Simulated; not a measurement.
## LaS: the change of pressure and energy above zero pressure cell with volume per atom

Results calculated with an electronic-structure code, not measured. Plane-wave density functional theory, PAW datasets, Gaussian smearing 0.05 eV: one cell with all forces under 0.002 eV/angstrom; stress (xx yy zz yz xz xy) and pressure positive in compression; spin moments; energy counted from the lowest of this functional's runs near zero pressure.

Cell of the first row (space group Fm-3m, No. 225):
```
LaS
1.0
      0.0000     2.9210     2.9210
      2.9210     0.0000     2.9210
      2.9210     2.9210     0.0000
La S
1 1
Direct
  0.50000 0.50000 0.50000
  0.00000 0.00000 0.00000
```

Settings of every row: functional BLYP; exact exchange fraction 0; fraction rule fixed; exchange screening 0 Å⁻¹; dispersion none; spin treatment none; moment partition spheres; spin axis none; wave cutoff 420 eV; k mesh 8x8x8; SCF start atoms; lower state search light; symmetry use detected.

Atom first moment, atom hubbard u: 0 on all atoms.

Limits: no spin-orbit coupling, which matters for these elements.

| row | volume per atom (Å³) | pressure (GPa) | energy above zero pressure cell (meV per atom) |
| --- | --- | --- | --- |
| 1 | 24.923 | 6.37 | 36.52 |
| 2 | 25.826 | 3.13 | 10.06 |
| 3 | 25.98 | ? | ? |
| 4 | 26.364 | 1.47 | 2.39 |
| 5 | 26.902 | -0.01 | 0 |
| 6 | 27.44 | -1.34 | 2.32 |
| 7 | 27.978 | -2.53 | 8.85 |

Question: what pressure and energy above zero pressure cell should row 3 give?

Worked fit of pressure. Take u = (V_r/V)^(2/3) − 1 with V_r = 26.633 Å³ an atom, which is twice the finite (Eulerian) strain; such expansions in the strain, on which the Birch-Murnaghan equation of state is built, carry the rest volume and the bulk modulus. The shown rows have u = 0.04523, 0.02072, 0.00679, -0.00668, -0.0197, -0.03231. Least squares give pressure = 0.71 + 110.07 × u + 315.8 × u² + 388 × u³ GPa; a parabola predicts inner rows, each left out in turn, worse (root mean square 0.0074 against 0.0026 GPa). All shown rows lie on it to the printed digit. The pressure vanishes at u = -0.0066, or V = 26.9 Å³ an atom, and there the bulk modulus at fixed shape and fractions is B = −V dP/dV = (2/3)(1 + u) dP/du = 70.2 GPa. The withheld row has u = 0.01669, so the fit gives 0.71 + 110.07 × (0.01669) + 315.8 × (0.01669)² + 388 × (0.01669)³ = 2.64 GPa.

The calculation gave 2.63 GPa. The fit lies 0.01 GPa (0.11 % of the column's range) above it, one unit of the last digit.

Worked fit of energy above zero pressure cell. Take u = (V_r/V)^(2/3) − 1 with V_r = 26.633 Å³ an atom, which is twice the finite (Eulerian) strain; such expansions in the strain, on which the Birch-Murnaghan equation of state is built, carry the rest volume and the bulk modulus. The shown rows have u = 0.04523, 0.02072, 0.00679, -0.00668, -0.0197, -0.03231. Least squares give energy above zero pressure cell = 0.575 + 176.14 × u + 13503.1 × u² + 3834 × u³ meV per atom; a parabola predicts inner rows, each left out in turn, worse (root mean square 0.07 against 0.0087 meV per atom). All shown rows lie on it to the printed digit. Its lowest point lies at u = -0.0065, or V = 26.9 Å³ an atom, and the curvature there gives the bulk modulus at fixed shape and fractions, B = (4/9)(1 + u)² E″(u)/V = 70.2 GPa. The withheld row has u = 0.01669, so the fit gives 0.575 + 176.14 × (0.01669) + 13503.1 × (0.01669)² + 3834 × (0.01669)³ = 7.29 meV per atom.

The calculation gave 7.28 meV per atom. The fit lies 0.01 meV per atom (0.027 % of the column's range) above it, one unit of the last digit.

Cost: 7 timed runs behind this (BLYP single point; inputs of 2 atoms) needed 0.48 to 0.98 s of wall time each (median 0.49 s), on 4 threads of Arm Neoverse V2. Launch command: `dft run input.yaml --threads 4 --pin off --max-ram 6144MiB --backend cpu --events-out ev --progress --plain --runs-dir out`. The hosts were shared, and the program was a development build.
